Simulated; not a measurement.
These are results of an electronic-structure code, DFT PBE, scalar-relativistic, plane waves, PAW, not measurements. Settings: cutoff 420 eV, Γ-centred meshes spaced at most about 0.3 Å⁻¹, and about 0.25 Å⁻¹ or finer for metals (2π included), Gaussian smearing. Collinear spin in cells that started with moments and kept them past the coarse steps, no spin elsewhere.

All energies are static (0 K, no zero-point motion). All come from trial cells, and lower structures may exist.

Question: Which of these relaxed structures of Ti4NO3 is the lowest in energy?
A.

```
Ti N O
1.0
     2.84950    0.00000    0.00000
    -1.42475    2.46774    0.00000
     0.00000    0.00000   11.15124
Ti N O
4 1 3
Direct
  0.66667 0.33333 0.62632
  0.66667 0.33333 0.37368
  0.66667 0.33333 0.88097
  0.66667 0.33333 0.11903
  0.00000 0.00000 0.00000
  0.00000 0.00000 0.75036
  0.00000 0.00000 0.24964
  0.00000 0.00000 0.50000
```

B.

```
Ti N O
1.0
     3.02021    0.00000    0.00000
     0.00000    3.02021    0.00000
     0.00000    0.00000    8.56944
Ti N O
4 1 3
Cartesian
  0.0000 0.0000 6.5115
  1.5101 1.5101 0.0000
  0.0000 0.0000 2.0580
  1.5101 1.5101 4.2847
  0.0000 0.0000 0.0000
  1.5101 1.5101 2.1480
  0.0000 0.0000 4.2847
  1.5101 1.5101 6.4215
```

Answer: A. It has N and O ordered on tungsten carbide sites, space group P-6m2 (No. 187); the next, B, with N and O ordered on rock salt sites, space group P4/mmm (No. 123), lies 47 meV/atom higher. Counting N or O atoms around Ti (for each partner element, those within 1.25 times its shortest distance or 1.15 times the sum of covalent radii, where it is the nearest in units of that sum or under 1.3), the lowest and the next both have Ti 6.

Cells relaxed within their symmetry can be saddle points. Some structure types and database cells were kept out of the candidates from the start, so a known form may be missing.

Of two of the runs behind this (PBE cell relaxation; inputs of 8 atoms), the shorter took 3.7 min of wall time and the longer 6.3 min, on one thread of Intel Xeon 6975P-C (Granite Rapids). Launch command: `dft run input.yaml --threads 1 --pin off --max-ram 2560MiB --backend cpu --events-out ev --progress --plain --runs-dir out`. The hosts were shared, and the program was a development build.
